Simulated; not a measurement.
Two states of LaFeO3

```yaml
crystal:
  lattice:
    - [0.00000, 4.00389, 4.00389]
    - [4.00389, 0.00000, 4.00389]
    - [4.00389, 4.00389, 0.00000]
  atoms:
    - { symbol: Fe, position: [0.00000, 0.00000, 0.00000] }
    - { symbol: Fe, position: [0.50000, 0.50000, 0.50000] }
    - { symbol: O, position: [0.75000, 0.25000, 0.25000] }
    - { symbol: O, position: [0.25000, 0.75000, 0.75000] }
    - { symbol: O, position: [0.25000, 0.75000, 0.25000] }
    - { symbol: O, position: [0.75000, 0.25000, 0.75000] }
    - { symbol: O, position: [0.25000, 0.25000, 0.75000] }
    - { symbol: O, position: [0.75000, 0.75000, 0.25000] }
    - { symbol: La, position: [0.25000, 0.25000, 0.25000] }
    - { symbol: La, position: [0.75000, 0.75000, 0.75000] }
```

Method: PBE; PAW, plane waves to 420 eV, 5×5×5 Γ-centred mesh, gaussian occupations (width 0.0374 eV), atoms fixed.

State A: Fe1 up, Fe2 up (collinear spin). State B: Fe1 up, Fe2 down (collinear spin).

Task: Compare the two self-consistent states.

Result: State B is lower by 6.3 meV an atom at zero smearing. So small a gap isn't resolved on this mesh where a state is a metal.

```csv
state,free energy (meV/atom),largest moment in a small sphere (μB),net moment (μB/cell),gap on mesh (eV),pressure (GPa),largest force (eV/Å)
A,6.0,2.88,6.87,metal,-13.7,0.00
B,0.0,3.58,0.00,0.75,-8.0,0.00
```

Origin: a known structure type with other elements, at an estimated volume, so it need not be a known compound. Caveats: gaps of Fe, Co and Ni magnets come out low on these datasets; semilocal functionals often miss the gap of such magnets; atoms or cell far from equilibrium.

Run times: of two timed runs behind this (inputs of 10 atoms), the shorter took 46 s of wall time and the longer 47 s, on 2 threads (processor not recorded). The program was a development build.
